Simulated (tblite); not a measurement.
# GFN1-xTB (tblite) on CdSnAs2: a test of settings

Aim: start from a run with usual settings and see what each changed setting does to the results.

Program: tblite 0.8.0. Level of theory: GFN1-xTB (tblite), atoms fixed, no spin polarisation. These are calculated values, not measurements.

## Step 1: The system as given

Symmetry: R3m, No. 160, trigonal system. The conventional cell has a = 4.344 Å, b = 4.344 Å, c = 21.037 Å, α = 90.00°, β = 90.00°, γ = 120.00°. Cd (site symmetry 3m) has 4 As at 2.58 to 2.77 Å as nearest neighbours. Sn (site symmetry 3m) has 4 As at 2.56 to 2.73 Å as nearest neighbours. As (site symmetry 3m) is surrounded by 1 Sn at 2.56 Å and 3 Cd at 2.58 Å. As (site symmetry 3m) is surrounded by 3 Sn at 2.73 Å and 1 Cd at 2.77 Å.

Structure file:

```
Cd Sn As
1.0
     2.17220    1.25412    7.01249
    -2.17220    1.25412    7.01249
     0.00000   -2.50824    7.01249
Cd Sn As
1 1 2
Cartesian
  2.1722 1.2541 7.1961
  0.0000 0.0000 10.3660
  0.0000 0.0000 7.8100
  0.0000 0.0000 18.4559
```

The structure type (II-IV-V2 ordering on zincblende lattice) is imposed and need not be the compound's stable one.

## Step 2: The reference run

run.py reads:

```python
import json
from ase import Atoms
from ase.build import make_supercell
from ase.units import Bohr, GPa, Hartree
from tblite.interface import Calculator

atoms = Atoms(['Cd', 'Sn', 'As', 'As'],
              cell=[[2.17219687, 1.25411845, 7.01249009], [-2.17219687, 1.25411845, 7.01249009], [0.0, -2.50823689, 7.01249009]],
              scaled_positions=[[1.008730094, 0.008730094, 0.008730094], [0.492740848, 0.492740848, 0.492740848], [0.371243728, 0.371243728, 0.371243728], [0.87728533, 0.87728533, 0.87728533]],
              pbc=True)
cluster = make_supercell(atoms, [[0, 3, -3], [3, -3, 0], [-1, -1, -1]])
calc = Calculator('GFN1-xTB', cluster.numbers, cluster.positions / Bohr, lattice=cluster.cell[:] / Bohr, periodic=cluster.pbc)
calc.set('temperature', 0.02 / Hartree)
calc.set('max-iter', 150)
res = calc.singlepoint()
levels = res.get('orbital-energies') * Hartree
nv = round(res.get('orbital-occupations').sum() / 2)
cells = len(cluster) // len(atoms)
out = {'energy_per_cell': res.get('energy') * Hartree / cells, 'homo': levels[nv - 1], 'lumo': levels[nv],
       'stress': (-res.get('virial') * Hartree / cluster.get_volume() / GPa).tolist(), 'charges': res.get('charges')[:len(atoms)].tolist(), 'electrons': 2 * nv / cells}
json.dump(out, open('results.json', 'w'))
for key, value in out.items():
    print(key, value)
```

On the command line:

```
> python run.py
```

Standard output:

```text
------------------------------------------------------------
  cycle        total energy    energy error   density error
------------------------------------------------------------
      1     -221.0824682387  -2.2054491E+02   3.5446572E-01
      2     -208.7775441097   1.2304924E+01   4.1529130E-01
      3     -200.6300372942   8.1475068E+00   4.6282661E-01
      4     -203.7101583866  -3.0801211E+00   3.8931983E-01
      5     -221.5995129726  -1.7889355E+01   6.5079617E-02
      6     -220.7947057300   8.0480724E-01   8.4804992E-02
      7     -221.3815584788  -5.8685275E-01   6.9552046E-02
      8     -220.2471787553   1.1343797E+00   9.4623475E-02
      9     -221.5141917041  -1.2670129E+00   4.2421633E-02
     10     -221.8471412954  -3.3294959E-01   1.8234858E-02
     11     -221.8481204091  -9.7911363E-04   1.4711647E-02
     12     -221.8863352089  -3.8214800E-02   4.9632797E-03
     13     -221.8824445539   3.8906550E-03   6.3024716E-03
     14     -221.8767083659   5.7361879E-03   7.9085465E-03
     15     -221.8820659480  -5.3575821E-03   6.2811790E-03
     16     -221.8852715592  -3.2056112E-03   4.8862734E-03
     17     -221.8862179181  -9.4635890E-04   4.1550213E-03
     18     -221.8864622250  -2.4430696E-04   3.9811873E-03
     19     -221.8873670008  -9.0477578E-04   3.3534534E-03
     20     -221.8879938517  -6.2685092E-04   2.8169234E-03
     21     -221.8891193713  -1.1255196E-03   1.3682815E-03
     22     -221.8892116725  -9.2301125E-05   1.1649038E-03
     23     -221.8892812753  -6.9602838E-05   9.3535678E-04
     24     -221.8893480574  -6.6782090E-05   6.8111331E-04
     25     -221.8894322965  -8.4239087E-05   1.2043607E-04
     26     -221.8894213519   1.0944564E-05   2.8601855E-04
     27     -221.8894313083  -9.9563921E-06   1.4702615E-04
     28     -221.8894324801  -1.1717545E-06   1.0927504E-04
     29     -221.8894348018  -2.3217380E-06   3.2720275E-05
     30     -221.8894349567  -1.5490662E-07   1.9314969E-05
------------------------------------------------------------

 total:                                  12.682 sec
energy_per_cell -223.62663219761887
homo -7.420332877004179
lumo -7.420332875705264
stress [[0.11361805947817612, -2.835570091938249e-05, 8.66590252671854e-08], [-2.8355700919475457e-05, 0.11358534688681388, 6.670636923538448e-08], [8.665902528167964e-08, 6.670636914611435e-08, -1.4244967381129816]]
charges [0.062078150190522985, -0.05635066045705547, -0.025390174425313432, 0.019649244847250842]
electrons 16.0
```

It took 13 s on 1 thread of Arm Neoverse V1, shared host; peak memory 0.19 GiB.

No gap; pressure -0.4 GPa. The 108 atoms of the cluster fold only a few k-points onto the zone centre, so gap and energy may not be converged in the cluster's size.

## Step 3: Change: method = IPEA1-xTB

run.py: that of step 2 with these lines changed.

```diff
@@ -11,3 +11,3 @@
 cluster = make_supercell(atoms, [[0, 3, -3], [3, -3, 0], [-1, -1, -1]])
-calc = Calculator('GFN1-xTB', cluster.numbers, cluster.positions / Bohr, lattice=cluster.cell[:] / Bohr, periodic=cluster.pbc)
+calc = Calculator('IPEA1-xTB', cluster.numbers, cluster.positions / Bohr, lattice=cluster.cell[:] / Bohr, periodic=cluster.pbc)
 calc.set('temperature', 0.02 / Hartree)
```

On the command line:

```
> python run.py
```

Standard output:

```text
------------------------------------------------------------
  cycle        total energy    energy error   density error
------------------------------------------------------------
      1     -243.7712671023  -2.4347781E+02   5.5919200E-01
      2     -244.3312294105  -5.5996231E-01   3.1262323E-01
      3     -243.9288303781   4.0239903E-01   2.4675104E-01
      4     -244.9544640725  -1.0256337E+00   7.6249731E-02
      5     -245.1520422126  -1.9757814E-01   1.9705516E-02
      6     -245.1658751325  -1.3832920E-02   1.0673403E-02
      7     -245.1599836926   5.8914399E-03   1.2006968E-02
      8     -245.1665554099  -6.5717173E-03   4.5550849E-04
      9     -245.1665627132  -7.3033519E-06   9.9333269E-05
     10     -245.1665629742  -2.6094617E-07   5.3924534E-05
     11     -245.1665630751  -1.0086191E-07   1.8854428E-06
------------------------------------------------------------

 total:                                   7.285 sec
energy_per_cell -247.08599955935586
homo -10.974760242042148
lumo -10.974760240117883
stress [[-0.15211362873844694, -1.2513273036194087e-11, 3.942914445750058e-12], [-1.2513191066994683e-11, -0.15211359064516763, -4.883021288391343e-09], [3.942948516962868e-12, -4.883021319566025e-09, -2.391511456367841]]
charges [0.06487463607945965, 0.10995157515331516, -0.13903098096697608, -0.035795846386999425]
electrons 16.0
```

Run time: 8 s. Hardware: 1 thread of Arm Neoverse V1, shared host; peak memory 0.19 GiB.

Totals of another method or basis aren't compared here.

## Step 4: Change: accuracy = 10.0

run.py: that of step 3 with these lines changed.

```diff
@@ -11,5 +11,6 @@
 cluster = make_supercell(atoms, [[0, 3, -3], [3, -3, 0], [-1, -1, -1]])
-calc = Calculator('IPEA1-xTB', cluster.numbers, cluster.positions / Bohr, lattice=cluster.cell[:] / Bohr, periodic=cluster.pbc)
+calc = Calculator('GFN1-xTB', cluster.numbers, cluster.positions / Bohr, lattice=cluster.cell[:] / Bohr, periodic=cluster.pbc)
 calc.set('temperature', 0.02 / Hartree)
 calc.set('max-iter', 150)
+calc.set('accuracy', 10.0)
 res = calc.singlepoint()
```

On the command line:

```
> python run.py
```

Standard output:

```text
------------------------------------------------------------
  cycle        total energy    energy error   density error
------------------------------------------------------------
      1     -221.0824682227  -2.2054491E+02   3.5446572E-01
      2     -208.7775438411   1.2304924E+01   4.1529130E-01
      3     -200.6300374423   8.1475064E+00   4.6282661E-01
      4     -203.7101578741  -3.0801204E+00   3.8931983E-01
      5     -221.5995129892  -1.7889355E+01   6.5079616E-02
      6     -220.7947059342   8.0480706E-01   8.4804987E-02
      7     -221.3815585041  -5.8685257E-01   6.9552046E-02
      8     -220.2471787489   1.1343798E+00   9.4623474E-02
      9     -221.5141917933  -1.2670130E+00   4.2421629E-02
     10     -221.8471413071  -3.3294951E-01   1.8234856E-02
     11     -221.8481204299  -9.7912285E-04   1.4711646E-02
     12     -221.8863352202  -3.8214790E-02   4.9632798E-03
     13     -221.8824445748   3.8906454E-03   6.3024685E-03
     14     -221.8767083785   5.7361963E-03   7.9085461E-03
     15     -221.8820659583  -5.3575798E-03   6.2811792E-03
     16     -221.8852715691  -3.2056109E-03   4.8862738E-03
     17     -221.8862179298  -9.4636070E-04   4.1550212E-03
     18     -221.8864622361  -2.4430626E-04   3.9811875E-03
     19     -221.8873670110  -9.0477496E-04   3.3534543E-03
     20     -221.8879938619  -6.2685086E-04   2.8169244E-03
     21     -221.8891193826  -1.1255207E-03   1.3682816E-03
     22     -221.8892116838  -9.2301208E-05   1.1649038E-03
     23     -221.8892812864  -6.9602594E-05   9.3535740E-04
     24     -221.8893480686  -6.6782223E-05   6.8111365E-04
     25     -221.8894323078  -8.4239162E-05   1.2043607E-04
     26     -221.8894213632   1.0944553E-05   2.8601847E-04
     27     -221.8894313196  -9.9563862E-06   1.4702605E-04
------------------------------------------------------------

 total:                                  10.829 sec
energy_per_cell -223.6266285320601
homo -7.42023515098618
lumo -7.420235143577467
stress [[0.11364735842583804, -2.834432742477639e-05, 9.107973089241527e-08], [-2.8344327424598094e-05, 0.11361466927456358, 7.330523776511797e-08], [9.107973081030281e-08, 7.33052377393867e-08, -1.424492791818272]]
charges [0.062084941205197364, -0.056287022317264075, -0.024727726012215817, 0.019676812299797154]
electrons 16.0
```

Wall time 12 s (1 thread of Arm Neoverse V1, shared host); peak memory 0.19 GiB.

Neither run has a gap; the energy moves by 0.0 meV/atom.

## Step 5: Change: mixer-damping = 0.7

run.py: that of step 4 with these lines changed.

```diff
@@ -14,3 +14,3 @@
 calc.set('max-iter', 150)
-calc.set('accuracy', 10.0)
+calc.set('mixer-damping', 0.7)
 res = calc.singlepoint()
```

On the command line:

```
> python run.py
```

Standard output:

```text
------------------------------------------------------------
  cycle        total energy    energy error   density error
------------------------------------------------------------
      1     -221.0824682387  -2.2054491E+02   3.5446572E-01
      2     -180.0914055326   4.0991063E+01   7.1131731E-01
      3     -144.5951988037   3.5496207E+01   7.5455068E-01
      4     -132.4209080921   1.2174291E+01   7.9023629E-01
      5     -221.2606915869  -8.8839783E+01   8.7895121E-02
      6     -191.2762867148   2.9984405E+01   3.1993567E-01
      7     -219.6490752271  -2.8372789E+01   1.3803973E-01
      8     -220.1653909769  -5.1631575E-01   1.2693578E-01
      9     -220.5656743322  -4.0028336E-01   1.1950302E-01
     10     -220.9606198622  -3.9494553E-01   1.0539650E-01
     11     -221.0805983752  -1.1997851E-01   9.3224298E-02
     12     -221.2475976786  -1.6699930E-01   7.1247043E-02
     13     -221.0864703418   1.6112734E-01   6.5347351E-02
     14     -221.2924156405  -2.0594530E-01   5.4726933E-02
     15     -221.4211289557  -1.2871332E-01   4.7602876E-02
     16     -221.8231213177  -4.0199236E-01   1.7775164E-02
     17     -221.8456452039  -2.2523886E-02   1.5030729E-02
     18     -221.8444000808   1.2451230E-03   1.4882646E-02
     19     -221.8532811285  -8.8810476E-03   1.4087843E-02
     20     -221.8748580900  -2.1576962E-02   1.2052264E-02
     21     -221.8416056421   3.3252448E-02   1.6615723E-02
     22     -221.8073570101   3.4248632E-02   2.0378449E-02
     23     -221.7982485550   9.1084551E-03   2.1390771E-02
     24     -221.7869123029   1.1336252E-02   2.2373173E-02
     25     -221.8000222569  -1.3109954E-02   2.1051099E-02
     26     -221.8557083597  -5.5686103E-02   1.3526575E-02
     27     -221.8690258385  -1.3317479E-02   1.0244662E-02
[... 12 lines of this table left out ...]
     40     -221.8891370591  -1.2891423E-04   1.3677614E-03
     41     -221.8893356395  -1.9858043E-04   7.6985391E-04
     42     -221.8893581594  -2.2519910E-05   6.6886211E-04
     43     -221.8894047675  -4.6608035E-05   3.9679719E-04
     44     -221.8894274850  -2.2717484E-05   1.7332960E-04
     45     -221.8894334030  -5.9180536E-06   8.2810792E-05
     46     -221.8894343499  -9.4689250E-07   7.9492508E-05
     47     -221.8894342528   9.7058461E-08   8.2088413E-05
     48     -221.8894345724  -3.1953741E-07   6.1294191E-05
     49     -221.8894347694  -1.9701181E-07   4.7148117E-05
     50     -221.8894348673  -9.7935470E-08   3.1494540E-05
     51     -221.8894348945  -2.7177805E-08   2.8207362E-05
     52     -221.8894350321  -1.3760368E-07   7.1162173E-06
------------------------------------------------------------

 total:                                  18.762 sec
energy_per_cell -223.6266322736152
homo -7.420360046827896
lumo -7.420360045495317
stress [[0.1135981846047735, -2.8359213616724875e-05, 8.661348541233897e-08], [-2.8359213616729863e-05, 0.11356546593698877, 6.649785169616629e-08], [8.661348543660849e-08, 6.649785168754156e-08, -1.424499085792031]]
charges [0.06207778960031718, -0.056352270744368355, -0.025373555804174268, 0.01968598962413927]
electrons 16.0
```

It took 19 s on 1 thread of Arm Neoverse V1, shared host; peak memory 0.19 GiB.

Neither run has a gap; the energy moves by 0.0 meV/atom.

## Step 6: Change: charge = 2.0

run.py: that of step 5 with these lines changed.

```diff
@@ -11,6 +11,5 @@
 cluster = make_supercell(atoms, [[0, 3, -3], [3, -3, 0], [-1, -1, -1]])
-calc = Calculator('GFN1-xTB', cluster.numbers, cluster.positions / Bohr, lattice=cluster.cell[:] / Bohr, periodic=cluster.pbc)
+calc = Calculator('GFN1-xTB', cluster.numbers, cluster.positions / Bohr, lattice=cluster.cell[:] / Bohr, charge=2.0, periodic=cluster.pbc)
 calc.set('temperature', 0.02 / Hartree)
 calc.set('max-iter', 150)
-calc.set('mixer-damping', 0.7)
 res = calc.singlepoint()
```

On the command line:

```
> python run.py
```

Standard output:

```text
------------------------------------------------------------
  cycle        total energy    energy error   density error
------------------------------------------------------------
      1     -219.9868177575  -2.1944926E+02   3.5945127E-01
      2     -210.8453778492   9.1414399E+00   4.0095240E-01
      3     -205.9513016482   4.8940762E+00   4.0239069E-01
      4     -187.0585144004   1.8892787E+01   4.9025340E-01
      5     -220.5598115286  -3.3501297E+01   8.2303440E-02
      6     -218.5677575380   1.9920540E+00   1.1003924E-01
      7     -220.4442119706  -1.8764544E+00   7.6349223E-02
      8     -220.7645258004  -3.2031383E-01   6.0197643E-02
      9     -220.8469478924  -8.2422092E-02   5.6173020E-02
     10     -221.0788050215  -2.3185713E-01   4.7677878E-02
     11     -221.0824751590  -3.6701375E-03   4.1802619E-02
     12     -221.2075872667  -1.2511211E-01   2.6987792E-02
     13     -221.2649166925  -5.7329426E-02   1.0832333E-02
     14     -221.2839264042  -1.9009712E-02   7.8067968E-03
     15     -221.2579419363   2.5984468E-02   1.2990651E-02
     16     -221.2602998027  -2.3578664E-03   1.2255093E-02
     17     -221.2861151188  -2.5815316E-02   5.3693942E-03
     18     -221.2902131149  -4.0979961E-03   2.9578607E-03
     19     -221.2738236877   1.6389427E-02   9.2283150E-03
     20     -221.2816812978  -7.8576101E-03   6.9733968E-03
     21     -221.2874153872  -5.7340894E-03   4.3984449E-03
     22     -221.2911415417  -3.7261545E-03   1.2713818E-03
     23     -221.2911449213  -3.3796931E-06   9.9055989E-04
     24     -221.2913317945  -1.8687316E-04   4.5971597E-04
     25     -221.2913183051   1.3489384E-05   5.0168707E-04
     26     -221.2913310154  -1.2710325E-05   4.1261881E-04
     27     -221.2913475195  -1.6504051E-05   2.8105465E-04
     28     -221.2913593274  -1.1807923E-05   1.5101372E-04
     29     -221.2913589837   3.4376353E-07   1.5114774E-04
     30     -221.2913588059   1.7773786E-07   1.5316226E-04
     31     -221.2913608742  -2.0682500E-06   1.1796389E-04
     32     -221.2913619375  -1.0633094E-06   9.5528074E-05
     33     -221.2913639504  -2.0128913E-06   2.2004257E-05
     34     -221.2913639180   3.2391142E-08   2.5004651E-05
     35     -221.2913639751  -5.7122747E-08   1.5308567E-05
------------------------------------------------------------

 total:                                  14.151 sec
energy_per_cell -223.02387885130403
homo -8.878754887241799
lumo -8.87873483220502
stress [[-0.19180539555738488, -1.1278198130189399e-05, 6.403293254989111e-08], [-1.1278198130138416e-05, -0.19181839608658252, 1.6625336870935744e-07], [6.403293254988335e-08, 1.6625336871785601e-07, -1.2926144270841613]]
charges [0.04121433983579548, -0.010652701213935127, 0.004241411623533038, 0.03923493074254191]
electrons 15.925925925925926
```

It took 15 s on 1 thread of Arm Neoverse V1, shared host; peak memory 0.19 GiB.

A charged periodic cell is another system, so nothing is compared.

## Step 7: Change: cluster = 1x1x1

run.py: that of step 6 with these lines changed.

```diff
@@ -10,4 +10,4 @@
               pbc=True)
-cluster = make_supercell(atoms, [[0, 3, -3], [3, -3, 0], [-1, -1, -1]])
-calc = Calculator('GFN1-xTB', cluster.numbers, cluster.positions / Bohr, lattice=cluster.cell[:] / Bohr, charge=2.0, periodic=cluster.pbc)
+cluster = make_supercell(atoms, [[0, 1, -1], [1, -1, 0], [-1, -1, -1]])
+calc = Calculator('GFN1-xTB', cluster.numbers, cluster.positions / Bohr, lattice=cluster.cell[:] / Bohr, periodic=cluster.pbc)
 calc.set('temperature', 0.02 / Hartree)
```

On the command line:

```
> python run.py
```

Standard output:

```text
------------------------------------------------------------
  cycle        total energy    energy error   density error
------------------------------------------------------------
      1     -22.24627154081  -2.2186543E+01   4.0893051E-01
      2     -8.978450854917   1.3267821E+01   1.0343191E+00
      3     -21.40683935223  -1.2428388E+01   3.4529646E-01
      4     -20.76074491954   6.4609443E-01   5.3437763E-01
      5      30.78529092059   5.1546036E+01   1.0732359E+00
      6     -14.30249865509  -4.5087790E+01   5.9337758E-01
      7     -4.647365318494   9.6551333E+00   7.2427467E-01
      8     -12.15333228915  -7.5059670E+00   6.8747921E-01
      9     -13.60406887077  -1.4507366E+00   6.2026891E-01
     10     -7.775255098453   5.8288138E+00   6.4226129E-01
     11     -11.89270370951  -4.1174486E+00   6.0498562E-01
     12     -11.42515827767   4.6754543E-01   6.0890474E-01
     13     -12.59739528780  -1.1722370E+00   5.8949672E-01
     14     -13.13448565937  -5.3709037E-01   5.3985138E-01
     15     -15.70376304039  -2.5692774E+00   4.5517284E-01
     16     -15.55990965074   1.4385339E-01   4.5290709E-01
     17     -16.12212235674  -5.6221271E-01   4.3424410E-01
     18     -20.73112225096  -4.6089999E+00   3.6560429E-01
     19     -19.12792287835   1.6031994E+00   4.1102214E-01
     20     -19.02612183955   1.0180104E-01   4.1463334E-01
     21     -21.74233540480  -2.7162136E+00   2.5433450E-01
     22     -23.02191778332  -1.2795824E+00   1.0747989E-01
     23     -19.63425344986   3.3876643E+00   3.3430495E-01
     24     -21.41211956081  -1.7778661E+00   2.5973026E-01
     25     -20.79676431447   6.1535525E-01   2.8147307E-01
     26     -22.54796095991  -1.7511966E+00   1.5729369E-01
     27     -22.86231319921  -3.1435224E-01   1.0676036E-01
[... 21 lines of this table left out ...]
     49     -23.18855207688  -3.1822132E-05   1.8287236E-03
     50     -23.18850998240   4.2094481E-05   2.1187444E-03
     51     -23.18858374904  -7.3766636E-05   1.4420501E-03
     52     -23.18860928674  -2.5537699E-05   1.1124592E-03
     53     -23.18864544757  -3.6160834E-05   3.5511799E-04
     54     -23.18864915292  -3.7053477E-06   1.9974853E-04
     55     -23.18864820500   9.4791431E-07   2.8115607E-04
     56     -23.18864940276  -1.1977550E-06   1.8361625E-04
     57     -23.18864879051   6.1225328E-07   2.2086318E-04
     58     -23.18864999915  -1.2086427E-06   7.3776537E-05
     59     -23.18865002198  -2.2833927E-08   6.6013410E-05
     60     -23.18864997371   4.8275680E-08   7.2901663E-05
     61     -23.18865011617  -1.4245848E-07   1.9667715E-05
------------------------------------------------------------

 total:                                   0.474 sec
energy_per_cell -210.3317698983257
homo -8.656950651697588
lumo -8.656946928411779
stress [[44.25783295636844, -0.0002033644562955179, 2.836174516495444e-07], [-0.00020336445629601878, 44.2575979903463, 8.771965939697798e-07], [2.8361745158539417e-07, 8.771965940600686e-07, 4.3099986268916215]]
charges [0.20583505476794334, -0.10691547096202797, -0.055335910471366524, -0.04365273204663678]
electrons 16.0
```

It took 1.2 s on 1 thread of Arm Neoverse V1, shared host; peak memory 0.096 GiB.

Neither run has a gap; the energy moves by +3323.7 meV/atom. One cell at the zone centre alone can't describe the crystal.

## Step 8: Results

| change | ends | gap (eV) | energy (meV/atom) | pressure (GPa) | time |
| --- | --- | --- | --- | --- | --- |
| none | converged | 0.00 | 0 | -0.4 | 13 s |
| method = IPEA1-xTB | converged | 0.00 | – | -0.5 | 8 s |
| accuracy = 10.0 | converged | 0.00 | 0.0 | 0.0 | 12 s |
| mixer-damping = 0.7 | converged | 0.00 | 0.0 | 0.0 | 19 s |
| charge = 2.0 | converged | – | – | – | 15 s |
| cluster = 1x1x1 | converged | 0.00 | +3323.7 | +31.3 | 1.2 s |

The first row holds values, the others changes from it. Keys are the program's: temperature in eV (tblite) or K (CP2K), cutoffs in Ry, CUTOFP in Å. Among the numerical settings, cluster = 1x1x1 moves the energy most (+3323.7 meV/atom). The changed runs test settings; they are no properties of the crystal.
